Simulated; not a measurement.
Input

```yaml
crystal:
  lattice:
    - [0.0, 2.2649297842, 2.2649297842]
    - [2.2649297842, 0.0, 2.2649297842]
    - [2.2649297842, 2.2649297842, 0.0]
  atoms:
    - { symbol: Ce, position: [0.0, 0.0, 0.0] }
hamiltonian:
  xc: lda
  pseudopotentials:
    kind: paw
    paw:
      Ce: "pseudopotentials/Ce.paw"
basis:
  ecutwfc: 420
  fft_grid_basis: typed
kpoints:
  mp_grid: { grid: [12, 12, 12], shift: [0, 0, 0] }
magnetization:
  spin_polarized: false
scf:
  occupations: { method: methfessel_paxton, width: 0.6 }
  lower_state_search: "off"
output:
  stress: true
```

Output

```
Warning: the record states the generating functional pbe (its physics header spells it `PBE`), which answers neither for hamiltonian.xc's functional nor for the lda family's — results may be inconsistent (PPs are generated against a specific XC)
band count auto-derived: 16 (N_el = 12.0; filled up to band 6; 10 by the electrons, moments and atoms)
Engine: dft, aarch64-unknown-linux-gnu
Pseudopotentials: kind: paw
Pseudopotential: Ce, paw, valence charge 12, recommended cutoff 420 eV (normal) 
Functional definition: SPW92
  exchange = slater_x
  correlation = pw_c
Crystal: 1 atoms, lattice volume = 23.238 Å³
Basis set: ecut = 420 eV, 459 PW (Γ)
Bands: 16, of which v1, the nominal top of the filled ones, is band 6 counted from 1 (5 counted from 0)
Symmetry: 48 space group operations
Space group: Fm-3m (ITA 225), of the structure as read, at distance tolerance 2.9e-5 Å
k-points: 72 of 1728
Non-local potential: Ce, projectors of the file, l = 0: 3, l = 1: 2, l = 2: 2, l = 3: 3
PAW form: soft (Blöchl's): semilocal exchange-correlation on the pseudo side does not see the compensation charge
PAW frozen core: Ce, regenerated for the run's functional, and the local potential with it (the file was generated under x = pbe(κ = 0.804, μ = 0.2195149727645171), c = pbe(β = 0.06672455060314922))
PAW one-centre angular grid: Ce, 590 points (default); XC on 64 Gauss nodes
Initial density: superposition of atomic densities (chi_scale 0.1, normalization cell)
Initial wavefunctions: pseudopotential atomic-orbital guess
Functional: x = slater, c = lda
SCF iter   1: F=—  HF=-6401.411522 eV  |F-HF|=—  |Δ(HF+E_count)|=         —  Δρ=2.71e-1  dr2=1.10e1  ethr=3.10e-3  ⟨swp⟩=4.9  Hψ=5710  notcnv=0
SCF iter   2: F=—  HF=-6397.489274 eV  |F-HF|=—  |Δ(HF+E_count)|=    3.92e0  S|Δr|=    0.00e0  Δρ=7.71e-2  dr2=4.38e-1  ethr=3.10e-3  ⟨swp⟩=3.4  Hψ=3346  notcnv=0  defer=104
SCF iter   3: F=—  HF=-6397.533593 eV  |F-HF|=—  |Δ(HF+E_count)|=   4.43e-2  S|Δr|=    0.00e0  Δρ=4.53e-2  dr2=3.03e-1  ethr=3.10e-3  ⟨swp⟩=2.8  Hψ=2106  notcnv=0  defer=101
SCF iter   4: F=—  HF=-6397.968976 eV  |F-HF|=—  |Δ(HF+E_count)|=   4.35e-1  S|Δr|=    0.00e0  Δρ=1.01e-1  dr2=1.99e0  ethr=2.53e-3  ⟨swp⟩=2.7  Hψ=2405  notcnv=0  defer=78  recentre
SCF iter   5: F=—  HF=-6397.608346 eV  |F-HF|=—  |Δ(HF+E_count)|=   3.61e-1  S|Δr|=    0.00e0  Δρ=3.07e-2  dr2=1.94e-1  ethr=2.53e-3  ⟨swp⟩=2.9  Hψ=2353  notcnv=0  defer=59
SCF iter   6: F=—  HF=-6397.577194 eV  |F-HF|=—  |Δ(HF+E_count)|=   3.12e-2  S|Δr|=    0.00e0  Δρ=3.56e-3  dr2=1.46e-3  ethr=1.62e-3  ⟨swp⟩=1.4  Hψ=1462  notcnv=0  defer=38
SCF iter   7: F=—  HF=-6397.580098 eV  |F-HF|=—  |Δ(HF+E_count)|=   2.90e-3  S|Δr|=    0.00e0  Δρ=1.05e-2  dr2=2.04e-2  ethr=1.22e-5  ⟨swp⟩=2.5  Hψ=1915  notcnv=0  defer=38
SCF iter   8: F=—  HF=-6397.578076 eV  |F-HF|=—  |Δ(HF+E_count)|=   2.02e-3  S|Δr|=    0.00e0  Δρ=4.82e-3  dr2=4.38e-3  ethr=1.22e-5  ⟨swp⟩=2.8  Hψ=1753  notcnv=0  defer=38
SCF iter   9: F=—  HF=-6397.577512 eV  |F-HF|=—  |Δ(HF+E_count)|=   5.63e-4  S|Δr|=    0.00e0  Δρ=3.44e-4  dr2=2.02e-5  ethr=1.22e-5  ⟨swp⟩=2.5  Hψ=1528  notcnv=0  defer=38
SCF iter  10: F=—  HF=-6397.577509 eV  |F-HF|=—  |Δ(HF+E_count)|=   3.18e-6  S|Δr|=    0.00e0  Δρ=5.41e-5  dr2=5.45e-7  ethr=1.68e-7  ⟨swp⟩=2.1  Hψ=1768  notcnv=0  defer=38
SCF iter  11: F=-6397.577509 eV  HF=-6397.577509 eV  |F-HF|=3.47e-10  |Δ(HF+E_count)|=   1.31e-8  S|Δr|=    0.00e0  Δρ=3.18e-6  dr2=1.06e-9  ethr=8.33e-10  ⟨swp⟩=4.9  Hψ=3984  notcnv=0
SCF 1 converged in 11 iterations: F = -6397.577509 eV  dr2 = 1.06e-9
SCF converged after 11 iterations
Stability not checked: this state was not tested for a lower state beside it, because cold or Methfessel-Paxton smearing, or corrected tetrahedra, fill the levels in a way that the test cannot read (fill_not_monotonic; see scf.lower_state_search)
Free energy (F): -6397.577509 eV
Harris-Foulkes:  -6397.577509 eV  (|F-HF|=3.47e-10)
Internal energy: -6397.763715 eV  (E = F + TS)
E sigma→0 (E₀):  -6397.624061 eV
Entropy (-TS):   0.186206 eV (186.206 meV/atom)
Fermi energy:    18.603357 eV
--- Per-component energies (eV) ---
  E_band       = 47.164039
  E_kinetic    = 377.063885
  E_local      = -252.188560  (includes V_loc(G=0)·N_el)
  E_nonlocal   = -35.659391
  E_hartree    = 88.980399
  E_xc         = -223.833144
  E_vxc        = -250.354496  (∫ρ·V_xc dr)
  E_paw        = -5303.199046  (= ΣΔE_a)
  E_vpaw       = 30.342192  (= ΣTr[D̂ρ^β])
  E_aug_tail   = 0.000000  (compensation charges beyond the density's cutoff)
  E_ewald      = -1049.363208
  E_core_change = 0.435350  (= ΣΔE_core)
  E_smearing   = 0.186206  (= −TS)
  E_closure    = -0.000000  (closes the sum)
  Σ components = -6397.577509   (vs F -6397.577509, Δ=0.00e0)
--- Stress (GPa, compression-positive) ---
       -1.605334       0.000000      -0.000000
       -0.000000      -1.605334      -0.000000
       -0.000000      -0.000000      -1.605334
  P = ⅓ Tr σ = -1.6053 GPa (-16.053 kbar)
```

Launched by

```sh
dft run input.yaml --threads 2 --pin off --max-ram 5120MiB --backend cpu --events-out ev --progress --plain --runs-dir out
```

On 2 threads of Arm Neoverse V1 (shared host) this took about 1.3 s of wall time and 2.4 s of CPU time, with 0.26 GiB at the peak.

With an open f shell the SCF can settle in more than one state.
